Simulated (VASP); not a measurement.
# AlAs in VASP: one cell, several levels of theory, part 2 of 2

VASP 6.6.1, plane waves, PAW. The steps go on from the part before.

### 3 Single point with r2SCAN

INCAR reads:

```
ENCUT = 520.000000
SIGMA = 0.010000
EDIFF = 1.00e-07
ALGO = Normal
METAGGA = R2SCAN
PREC = Accurate
IBRION = -1
ISIF = 2
ISMEAR = 0
NBANDS = 11
NELM = 120
NSW = 0
LASPH = .TRUE.
LCHARG = .FALSE.
LWAVE = .FALSE.
LREAL = .FALSE.
```

KPOINTS reads:

```
KPOINTS created by Atomic Simulation Environment
0
Gamma
8 8 8
0 0 0
```

KPOINTS_OPT reads:

```
special points
6
Reciprocal
0.0000000000 0.0000000000 0.0000000000 1
-0.5000000000 -0.5000000000 0.0000000000 1
-0.3750000000 -0.3750000000 0.2500000000 1
-0.3750000000 0.0000000000 0.3750000000 1
0.0000000000 0.0000000000 0.5000000000 1
-0.5000000000 -0.2500000000 0.2500000000 1
```

POSCAR reads:

```
Al As
 1.0000000000000000
     0.0000000000000000    2.8957031303999998    2.7837825990999998
     2.8957031303999998    0.0000000000000000    2.7837825990999998
     2.8957031303999998    2.8957031303999998    0.0000000000000000
 Al  As
   1   1
Cartesian
  0.0000000000000000  0.0000000000000000  0.0000000000000000
  1.4478515651999999  1.4478515651999999  1.3918912995499999
```

The run is started by

```sh
> mpirun -np 1 vasp_std
```

Printed to the terminal (iteration lines stand in OSZICAR):

```text
POSCAR found type information on POSCAR AlAs
 POSCAR found :  2 types and       2 ions
 -----------------------------------------------------------------------------
|                                                                             |
|                                                                             |
|     You enforced a specific xc type in the INCAR file but a different       |
|     I HOPE YOU KNOW WHAT YOU ARE DOING!                                     |
|                                                                             |
 -----------------------------------------------------------------------------

 LDA part: xc-table for (None), standard interpolation
 POSCAR, INCAR and KPOINTS ok, starting setup
 FFT: planning ... GRIDC
 FFT: planning ... GRID_SOFT
 FFT: planning ... GRID
 WAVECAR not read
 entering main loop
 Start KPOINTS_OPT (optional k-point list driver)
k-point batch [1-6\6]
```

OSZICAR:

```text
N       E                     dE             d eps       ncg     rms          rms(c)
DAV:   1     0.100336915150E+01    0.10034E+01   -0.30197E+03  1298   0.557E+02
DAV:   2    -0.228087062033E+02   -0.23812E+02   -0.22641E+02  1620   0.889E+01
DAV:   3    -0.239260138028E+02   -0.11173E+01   -0.11151E+01  1600   0.195E+01
DAV:   4    -0.239352932155E+02   -0.92794E-02   -0.92788E-02  1545   0.213E+00
DAV:   5    -0.239354838701E+02   -0.19065E-03   -0.19065E-03  1627   0.296E-01    0.426E+00
DAV:   6    -0.226716200053E+02    0.12639E+01   -0.64207E-01  1472   0.352E+00    0.246E+00
DAV:   7    -0.226756736914E+02   -0.40537E-02   -0.17791E-01  1439   0.194E+00    0.103E+00
DAV:   8    -0.226819993028E+02   -0.63256E-02   -0.11736E-02  1622   0.674E-01    0.182E-01
DAV:   9    -0.226819018514E+02    0.97451E-04   -0.12141E-03  1545   0.154E-01    0.127E-01
DAV:  10    -0.226819462756E+02   -0.44424E-04   -0.12911E-04  1511   0.855E-02    0.393E-02
DAV:  11    -0.226819434399E+02    0.28358E-05   -0.94075E-06  1492   0.150E-02    0.194E-02
DAV:  12    -0.226819448919E+02   -0.14521E-05   -0.50826E-06  1526   0.919E-03    0.371E-03
DAV:  13    -0.226819450266E+02   -0.13472E-06   -0.86263E-07  1444   0.385E-03    0.754E-04
DAV:  14    -0.226819449393E+02    0.87313E-07   -0.28630E-08   820   0.106E-03
   1 F= -.22681945E+02 E0= -.22681945E+02  d E =-.848874E-17
       N       E                     dE             ncg
DAV:   1     0.970004900641E+03   -0.16415E+04      132
DAV:   2     0.845127084889E+03   -0.12488E+03      170
DAV:   3     0.839336557941E+03   -0.57905E+01      176
DAV:   4     0.839291199578E+03   -0.45358E-01      158
DAV:   5     0.839290265288E+03   -0.93429E-03      170
DAV:   6     0.839290240099E+03   -0.25189E-04      166
DAV:   7     0.839290239124E+03   -0.97570E-06      159
DAV:   8     0.839290239085E+03   -0.38707E-07      159
```

OUTCAR, selected sections:

```text
k-points           NKPTS =     59   k-points in BZ     NKDIM =     59   number of bands    NBANDS=     11

   NELECT =       8.0000    total number of electrons

   dimension x,y,z NGX =    30 NGY =   30 NGZ =   30
   dimension x,y,z NGXF=    60 NGYF=   60 NGZF=   60

  energy-cutoff  :      520.00
  volume of cell :       46.68
      direct lattice vectors                 reciprocal lattice vectors
     0.000000000  2.895703130  2.783782599    -0.172669634  0.172669634  0.179611727
     2.895703130  0.000000000  2.783782599     0.172669634 -0.172669634  0.179611727
     2.895703130  2.895703130  0.000000000     0.172669634  0.172669634 -0.179611727

 k-points in reciprocal lattice and weights: KPOINTS created by Atomic Simulation Env
   0.00000000  0.00000000  0.00000000       0.002
   0.12500000  0.00000000  0.00000000       0.016
   0.25000000  0.00000000  0.00000000       0.016
   0.37500000  0.00000000  0.00000000       0.016
   0.50000000  0.00000000  0.00000000       0.008
   0.12500000  0.12500000  0.00000000       0.004
   0.25000000  0.12500000  0.00000000       0.016
   0.37500000  0.12500000  0.00000000       0.016
[... 51 more k-points ...]

 E-fermi :   3.6028

 k-point     1 :       0.0000    0.0000    0.0000
  band No.  band energies     occupation
      1      -8.7305      2.00000
      2       3.3627      2.00000
      3       3.3627      2.00000
      4       3.5500      2.00000
      5       5.8710      0.00000
      6       8.0381      0.00000
      7       8.1107      0.00000
      8       8.1107      0.00000
      9      12.5314      0.00000
     10      12.9905      0.00000
     11      13.2158      0.00000

 k-point     2 :       0.1250    0.0000    0.0000
  band No.  band energies     occupation
      1      -8.5760      2.00000
      2       2.0385      2.00000
      3       3.1850      2.00000
      4       3.3488      2.00000
      5       6.5887      0.00000
      6       8.3009      0.00000
      7       8.3844      0.00000
      8       8.5539      0.00000
      9      12.0501      0.00000
     10      12.5457      0.00000
     11      13.7184      0.00000

 k-point     3 :       0.2500    0.0000    0.0000
  band No.  band energies     occupation
      1      -8.1486      2.00000
      2       0.0642      2.00000
      3       2.8305      2.00000
      4       3.0627      2.00000
      5       6.4110      0.00000
      6       8.6512      0.00000
      7       8.7877      0.00000
      8      10.3111      0.00000
      9      12.1646      0.00000
     10      12.2794      0.00000
     11      13.5599      0.00000

 k-point     4 :       0.3750    0.0000    0.0000
  band No.  band energies     occupation
      1      -7.6002      2.00000
      2      -1.5027      2.00000
      3       2.5434      2.00000
      4       2.8337      2.00000
      5       6.0560      0.00000
      6       8.4759      0.00000
      7       8.7900      0.00000
      8      11.6878      0.00000
      9      13.3344      0.00000
     10      13.6789      0.00000
     11      13.9335      0.00000

 k-point     5 :       0.5000    0.0000    0.0000
  band No.  band energies     occupation
      1      -7.3104      2.00000
      2      -2.1421      2.00000
      3       2.4382      2.00000
      4       2.7503      2.00000
      5       5.9209      0.00000
      6       8.3486      0.00000
      7       8.7021      0.00000
      8      11.7715      0.00000
      9      15.0344      0.00000
     10      15.5697      0.00000
     11      15.8585      0.00000

 k-point     6 :       0.1250    0.1250    0.0000
  band No.  band energies     occupation
      1      -8.5145      2.00000
      2       2.1912      2.00000
      3       2.8470      2.00000
      4       2.8470      2.00000
      5       7.2104      0.00000
      6       7.4223      0.00000
      7       8.9274      0.00000
      8       8.9274      0.00000
      9      11.7240      0.00000
     10      12.8328      0.00000
     11      14.1722      0.00000

 k-point     7 :       0.2500    0.1250    0.0000
  band No.  band energies     occupation
      1      -8.1674      2.00000
      2       0.5941      2.00000
      3       2.4342      2.00000
      4       2.6189      2.00000
      5       7.0412      0.00000
      6       7.9158      0.00000
      7       9.4915      0.00000
      8       9.6334      0.00000
      9      11.7017      0.00000
     10      13.0890      0.00000
     11      14.7263      0.00000

 k-point     8 :       0.3750    0.1250    0.0000
  band No.  band energies     occupation
      1      -7.6423      2.00000
      2      -1.0271      2.00000
      3       2.1793      2.00000
      4       2.2388      2.00000
      5       6.7392      0.00000
      6       8.5387      0.00000
      7       9.3594      0.00000
      8       9.9559      0.00000
      9      13.2198      0.00000
     10      14.4040      0.00000
     11      14.6331      0.00000

 k-point     9 :       0.5000    0.1250    0.0000
  band No.  band energies     occupation
      1      -7.2378      2.00000
      2      -1.9586      2.00000
      3       1.8996      2.00000
      4       2.1673      2.00000
      5       6.5791      0.00000
      6       8.5126      0.00000
      7       9.0118      0.00000
      8      11.5196      0.00000
      9      13.4697      0.00000
     10      15.6149      0.00000
     11      15.9318      0.00000

 k-point    10 :      -0.3750    0.1250    0.0000
  band No.  band energies     occupation
      1      -7.3560      2.00000
      2      -1.7215      2.00000
      3       1.7614      2.00000
      4       2.3956      2.00000
      5       6.6948      0.00000
      6       8.5935      0.00000
      7       8.8513      0.00000
      8      11.9870      0.00000
      9      13.1632      0.00000
     10      13.9295      0.00000
     11      15.3904      0.00000

 k-point    11 :      -0.2500    0.1250    0.0000
  band No.  band energies     occupation
      1      -7.8617      2.00000
      2      -0.4955      2.00000
      3       1.9165      2.00000
      4       2.7869      2.00000
      5       7.0358      0.00000
      6       8.8145      0.00000
      7       8.8222      0.00000
      8      10.4109      0.00000
      9      11.4765      0.00000
     10      13.7301      0.00000
     11      15.1139      0.00000

 k-point    12 :      -0.1250    0.1250    0.0000
  band No.  band energies     occupation
      1      -8.3375      2.00000
      2       1.0244      2.00000
      3       2.5077      2.00000
      4       3.1489      2.00000
      5       7.1884      0.00000
      6       8.3922      0.00000
      7       8.4991      0.00000
      8       9.5174      0.00000
      9      11.2121      0.00000
     10      12.5185      0.00000
     11      14.7918      0.00000

 k-point    13 :       0.2500    0.2500    0.0000
  band No.  band energies     occupation
      1      -7.9122      2.00000
      2       0.3549      2.00000
      3       1.9582      2.00000
      4       1.9582      2.00000
      5       6.2558      0.00000
      6       7.5954      0.00000
      7      10.6898      0.00000
      8      10.6898      0.00000
      9      11.6277      0.00000
     10      13.7360      0.00000
     11      16.5847      0.00000

 k-point    14 :       0.3750    0.2500    0.0000
  band No.  band energies     occupation
      1      -7.4612      2.00000
      2      -0.7224      2.00000
      3       1.4429      2.00000
      4       1.6625      2.00000
      5       6.1923      0.00000
      6       7.4444      0.00000
      7      10.6105      0.00000
      8      11.0647      0.00000
      9      13.7560      0.00000
     10      14.9156      0.00000
     11      16.5858      0.00000

 k-point    15 :       0.5000    0.2500    0.0000
  band No.  band energies     occupation
      1      -7.0396      2.00000
      2      -1.5841      2.00000
      3       0.7975      2.00000
      4       1.6415      2.00000
      5       6.2205      0.00000
      6       8.7358      0.00000
      7      10.3267      0.00000
      8      10.6916      0.00000
      9      14.5009      0.00000
     10      15.5374      0.00000
     11      17.1660      0.00000

 k-point    16 :      -0.3750    0.2500    0.0000
  band No.  band energies     occupation
      1      -7.0085      2.00000
      2      -1.6537      2.00000
      3       0.4327      2.00000
      4       1.8987      2.00000
      5       6.4758      0.00000
      6       9.7802      0.00000
      7      10.2928      0.00000
      8      11.2110      0.00000
      9      12.5605      0.00000
     10      13.0354      0.00000
     11      17.1334      0.00000

[... the tables of k-points 17 to 59 left out ...]

  Total       -0.6680320     -0.6680320     -0.0108593      0.0000000     -0.0000000     -0.0000000
  in kB      -22.9263258    -22.9263258     -0.3726833      0.0000000     -0.0000000     -0.0000000
  external PRESSURE =     -15.4084450 kB  Pullay stress =       0.0000000 kB

 POSITION                                       TOTAL-FORCE (eV/Angst)
 -----------------------------------------------------------------------------------
      0.00000      0.00000      0.00000         0.000000      0.000000      0.000000
      1.44785      1.44785      1.39189        -0.000000     -0.000000      0.000000
 -----------------------------------------------------------------------------------
    total drift:                               -0.000003     -0.000003     -0.000001

  FREE ENERGIE OF THE ION-ELECTRON SYSTEM (eV)
  ---------------------------------------------------
  free  energy   TOTEN  =       -22.6819449393 eV

  energy  without entropy=      -22.6819449393  energy(sigma->0) =      -22.68194494
```

Hardware: 1 MPI rank of Intel Xeon Platinum 8488C, shared host.

The levels at the points of KPOINTS_OPT are read from vasprun.xml.

Band energies at the special points (eV, zero at the top of v, the last band that the electrons fill by count):

| point | v−1 | v | c | c+1 |
| --- | --- | --- | --- | --- |
| Γ | -0.19 | 0.00 | 2.32 | 4.49 |
| X | -2.48 | -2.48 | 1.58 | 2.30 |
| U | -3.50 | -2.11 | 2.32 | 4.92 |
| K | -3.50 | -1.84 | 2.61 | 5.41 |
| L | -1.11 | -0.80 | 2.37 | 4.80 |
| W | -3.26 | -2.90 | 4.44 | 5.67 |

Gap with r2SCAN: 1.58 eV, valence top at Γ, conduction bottom at X. Least direct gap: 2.32 eV. The pressure is -1.54 GPa; the forces vanish within 0.01 eV/Å.

### 4 Results

This closing draws on all 2 parts.

```
 level  gap (eV)  pressure (GPa)  unnamed: gap (eV)  unnamed: pressure (GPa)
   PBE      1.25            0.57              1.26                    0.41
r2SCAN      1.58           -1.54              1.59                   -1.49
```

What this shows: The gap spans 1.25 eV (PBE) to 1.58 eV (r2SCAN). At this one volume the pressure spans -1.5 GPa (r2SCAN) to 0.6 GPa (PBE): PBE wants the largest cell and r2SCAN the smallest. The two programs agree on the gap within 0.02 eV, far less than the spread between functionals. Datasets and cutoffs are each program's own. VASP's cell holds 8 valence electrons and the unnamed code's 18.

Wall-clock times with 2 atoms in the input: PBE single point, 34 s; r2SCAN single point, 1.8 min. They ran on one MPI rank of Intel Xeon Platinum 8488C. The times give a sense of scale, and aren't a controlled comparison. The machines were shared with other jobs.
